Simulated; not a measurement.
## LuPb2 with kpoints.mp_grid.grid, scf.max_iter changed

All numbers are calculated (PBEsol, no spin polarisation, no spin-orbit coupling; PAW set soft_2, 420 eV, k-mesh 10×10×10), not measured. These are the settings of the reference run.

Cell:

```
Lu Pb
1.0
    -1.90980    1.90980    5.58490
     1.90980   -1.90980    5.58490
     1.90980    1.90980   -5.58490
Lu Pb
1 2
Direct
  0.00000 0.00000 0.00000
  0.33730 0.33730 0.00000
  0.66270 0.66270 0.00000
```

The reference run of this cell is solved again as a single point with these keys changed:

| key | reference run | changed run |
| --- | --- | --- |
| kpoints.mp_grid.grid | [10, 10, 10] | [0, 10, 10] |
| scf.max_iter | not typed | 75 |

Q: How does the changed run end?

A: It is refused before the calculation starts. Message: Error: invalid value for `kpoints.mp_grid.grid`: each dimension must be in 1..=255
